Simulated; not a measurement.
# EuGe2 (AlB2 type): equation of state

One table from this session's results is given with a row withheld; the runs are named, their logs left out.

Computed with an electronic-structure code (DFT PBE, scalar-relativistic, plane waves, PAW, unless a step's input says otherwise).

1 further run of the same task is left out (it didn't finish). Runs told in other sessions of the task aren't counted.

## The starting structure

Symmetry: P6/mmm, No. 191, hexagonal system. Conventional cell: a = 4.415 Å, b = 4.415 Å, c = 4.217 Å, α = 90.00°, β = 90.00°, γ = 120.00°. Eu (site symmetry 6/mmm) has 12 Ge at 3.31 Å in its first shell of neighbours. Ge (site symmetry -6m2) is surrounded by 3 Ge at 2.55 Å and 6 Eu at 3.31 Å.

Coordinates:

```xyz
3
Lattice="4.4149 0.0000 0.0000 -2.2075 3.8234 0.0000 0.0000 0.0000 4.2170" Properties=species:S:1:pos:R:3 pbc="T T T"
Eu    0.0000    0.0000    0.0000
Ge    0.0000    2.5489    2.1085
Ge    2.2075    1.2745    2.1085
```

This cell comes from an earlier session at PBE: 23.728 Å³/atom at 0.02 GPa, on a 10×10×8 mesh.

Volume factors to run: 0.980, 1.020, 0.960, 1.040, 1.070, 1.100, 0.945.

Set-up of the first run:

input.yaml

```yaml
crystal:
  lattice:
    - [4.3852739475, 0.0, 0.0]
    - [-2.1926369737, 3.7977586411, 0.0]
    - [0.0, 0.0, 4.1887436239]
  atoms:
    - { symbol: Eu, position: [0.0, 0.0, 0.0], spin: 7.4 }
    - { symbol: Ge, position: [0.3333333333, 0.6666666667, 0.5] }
    - { symbol: Ge, position: [0.6666666667, 0.3333333333, 0.5] }
basis:
  ecutwfc: 420
  ecutrho_ratio: 4
kpoints:
  mp_grid: { grid: [10, 10, 8] }
hamiltonian:
  xc: pbe
scf:
  occupations: { method: gaussian, width: 0.05 }
output:
  forces: true
  stress: true
  eigenvalues: true
  populations: true
magnetization:
  spin_polarized: true
relax:
  f_tol: 0.01
  max_steps: 40
  cell: { stress_tol: 0.1, fix: [volume] }
```

Run with:

```bash
> dft run input.yaml --threads 2 --pin off --max-ram 2662MiB --backend cpu --events-out ev --progress --plain --runs-dir out
```

Steps of the session up to this table: Volume × 0.980; At 1.020 of the relaxed volume; Volume × 0.960; Scaling the volume by 1.040; At 1.070 of the relaxed volume; At 1.100 of the relaxed volume; Volume × 0.945.

One table of the session follows, with a row left open; its other results are not shown here.

It belongs to the step «Energy and pressure against volume». 

```
volume (Å³/atom)  energy (meV/atom)  pressure (GPa)  moment of atom 1 (μB)
          22.423              11.03            2.87                   6.71
          22.779               5.63            2.01                   6.71
          23.253               1.33            0.96                   6.72
          23.728               0.00            0.02                   6.73
          24.203                  ?               ?                      ?
          24.677               4.77           -1.53                   6.75
          25.389              13.73           -2.47                   6.77
          26.101              26.59           -3.31                   6.78
```

**Question.** Estimate the row for volume (Å³/atom) = 24.203.

Worked estimate for «energy (meV/atom)». A straight line through the neighbours (23.728, 0.00) and (24.677, 4.77) gives 0.00 + (4.77 − 0.00) × (24.203 − 23.728) / (24.677 − 23.728) = 2.39; a parabola fitted to 4 rows on both sides gives 1.30.

The run gave: energy (meV/atom): 1.26; pressure (GPa): -0.80; moment of atom 1 (μB): 6.74. In «energy (meV/atom)» the line misses by +1.13 and the parabola by +0.04.

Caveats from the session: Warnings in the runs' records: given moment on shells, stability check not made.

Cost: 8 of the runs behind this (inputs of 3 atoms) took 36 to 49 s of wall time each (median 43 s), on 2 threads of Arm Neoverse V2. The hosts were shared, so the times are rough. The program was a development build.
